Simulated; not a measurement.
# BaZn in the CsCl-type structure

Computed with an electronic-structure code (plane waves, PAW, 500 eV cutoff): r²SCAN, scalar-relativistic, no spin polarisation, 8×8×8 k-mesh, Gaussian smearing of 0.05 eV; PAW files: the program's generated set soft_2.

```cif
data_structure
_symmetry_space_group_name_H-M 'P 1'
_symmetry_Int_Tables_number 1
_cell_length_a 4.0725
_cell_length_b 4.0725
_cell_length_c 4.0725
_cell_angle_alpha 90.000
_cell_angle_beta 90.000
_cell_angle_gamma 90.000
_cell_volume 67.54
loop_
_atom_site_label
_atom_site_type_symbol
_atom_site_fract_x
_atom_site_fract_y
_atom_site_fract_z
_atom_site_occupancy
Ba1 Ba 0.00000 0.00000 0.00000 1
Zn1 Zn 0.50000 0.50000 0.50000 1
```

The cell came from substitution into a structure type; whether the compound takes it is for experiment to say.

The cell above was scaled in volume, its shape and atoms being fixed by the lattice's symmetry. Energies are counted from the cell above.

The cell is relaxed to zero pressure at this level.

```
V (Å³/atom)  ΔE (meV/atom)  P from the stress (GPa)
     32.421           3.88                     1.00
     33.096           0.83                     0.46
     33.772           0.00                    -0.01
     34.447           1.00                    -0.42
     35.123           3.65                    -0.80
     36.136          10.39                    -1.30
```

**Question.** Do the energies and the pressures agree? Compare −ΔE/ΔV between neighbouring points (1 meV/Å³ = 0.1602 GPa) with the mean of their pressures.

**Answer.** 
```csv
interval (Å³/atom),−ΔE/ΔV (GPa),mean P (GPa)
32.42 to 33.10,0.7,0.7
33.10 to 33.77,0.2,0.2
33.77 to 34.45,-0.2,-0.2
34.45 to 35.12,-0.6,-0.6
35.12 to 36.14,-1.1,-1.0
```
They differ by 0.03 GPa at most.

**Question.** What do the two routes give for V0, B0 and B0′?

**Answer.** A third-order Birch–Murnaghan fit of the energies: V0 = 33.73 Å³/atom, B0 = 22 GPa, B0′ = 5.1. A polynomial of P in ln V, with B = −dP/d ln V at P = 0: V0 = 33.76 Å³/atom, B0 = 22 GPa, B0′ = 5.4.

B0·V0 = 22.5 GPa × 33.73 Å³ = 4.73 eV/atom sets the scale: near the minimum ΔE ≈ ½ B0 V0 x², with x = V/V0 − 1, and a pressure of 0.22 GPa squeezes the volume by about 1 %. At the ends of the curve: x = −3.9 % predicts 3.6 meV/atom and the run gives 3.9; x = +7.1 % predicts 12.0 meV/atom and the run gives 10.4. The curve is steeper than the parabola on the compressed side and flatter on the expanded side: the bulk modulus rises with pressure.

Scalar-relativistic only: spin–orbit splittings of the heavy atoms' levels are missing. The run is a metal.

Cost: 6 of the runs behind this (r2SCAN single point; inputs of 2 atoms) took 3.2 to 15 s of wall time each (median 3.4 s), on 2 threads of Arm Neoverse V2. Launch command: `dft run input.yaml --threads 2 --pin off --max-ram 2662MiB --backend cpu --events-out ev --progress --plain --runs-dir out`. The hosts were shared, so the times are rough. The program was a development build.
